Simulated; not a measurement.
**An added O started as a split pair with an O atom in rocksalt MgO, 65 atoms, charge −2**

All numbers come from an electronic-structure code (PAW, plane waves, no spin–orbit coupling) at the single k point (¼, ¼, ¼) without its symmetry partners. The atoms were relaxed with PBEsol in a fixed cell; other functionals are single points on those atoms unless said otherwise. The valence top and gap of the host come from its small cell on a dense mesh, with the band extrema sought between the mesh points, lined up by the mean potential, PBEsol gap 4.62 eV, HSE06 gap 6.46 eV, r²SCAN gap 5.61 eV. The charge correction uses an assumed dielectric constant of 9.8.

Cell: a = 8.429 Å, b = 8.429 Å, c = 8.429 Å, α = 90.00°, β = 90.00°, γ = 90.00°.

Nearest atoms after relaxation, from the placed atom (for vacancies from the middle of the vacant sites): Mg at 1.84 Å, Mg at 1.84 Å, Mg at 1.84 Å, Mg at 1.84 Å, O at 2.29 Å, O at 2.29 Å, O at 2.29 Å, O at 2.29 Å.

Chemical potentials μ are those of reference phases of the elements at zero temperature by the same functional (the usual solids, diamond for C, grey Sn, and the molecules H2, N2, O2, F2, Cl2, Br2 and S8).

| functional | E(defect) − E(host) − Σ nμ + q·E_VBM (eV) | monopole (eV) | alignment (eV) | formation energy at E_F = VBM (eV) | moment (μB) | wall time, shared host |
| --- | --- | --- | --- | --- | --- | --- |
| PBEsol | 9.43 | 0.99 | 0.13 | 10.55 | 0 (no spin) | 45 s on NVIDIA H100 (relaxation) |
| HSE06 | 11.82 | 0.99 | 0.13 | 12.94 | 0 (no spin) | 39 s on NVIDIA H100 |
| r²SCAN | 10.19 | 0.99 | 0.14 | 11.32 | 0 (no spin) | 13 s on NVIDIA H100 |

Problem. How does the monopole term follow by hand for this cubic cell?

Solution. q²·α·e²/(4πε₀)/(2εL) with the Madelung constant α = 2.837 and e²/4πε₀ = 14.40 eV·Å: 4 × 2.837 × 14.40 / (2 × 9.8 × 8.429) = 0.99 eV.

HSE06 one-electron levels near the gap (the ten most localised at most), from the host's valence top, not corrected for the charge's images:

```csv
level (eV),spin,filling,atoms sharing it,element of the atom with most weight
-0.12,both,2.00,10.0,O
-0.12,both,2.00,10.6,O
-0.04,both,2.00,10.0,O
0.07,both,2.00,15.0,O
0.07,both,2.00,15.2,O
0.12,both,2.00,10.2,O
0.64,both,2.00,9.3,O
2.41,both,2.00,3.5,O
2.44,both,2.00,3.8,O
2.46,both,2.00,3.7,O
```

r²SCAN one-electron levels near the gap (the ten most localised at most), from the host's valence top, not corrected for the charge's images:

| level (eV) | spin | filling | atoms sharing it | element of the atom with most weight |
| --- | --- | --- | --- | --- |
| -0.06 | both | 2.00 | 9.2 | O |
| -0.06 | both | 2.00 | 9.7 | O |
| 0.03 | both | 2.00 | 9.7 | O |
| 0.12 | both | 2.00 | 14.2 | O |
| 0.12 | both | 2.00 | 14.5 | O |
| 0.18 | both | 2.00 | 9.9 | O |
| 0.76 | both | 2.00 | 9.0 | O |
| 2.51 | both | 2.00 | 3.4 | O |
| 2.54 | both | 2.00 | 3.7 | O |
| 2.56 | both | 2.00 | 3.6 | O |

All elements are taken at their own reference at once; growth conditions shift these energies, within the limits that competing phases set.

One k point and a cell of this size can leave errors of several tenths of an eV in such numbers.
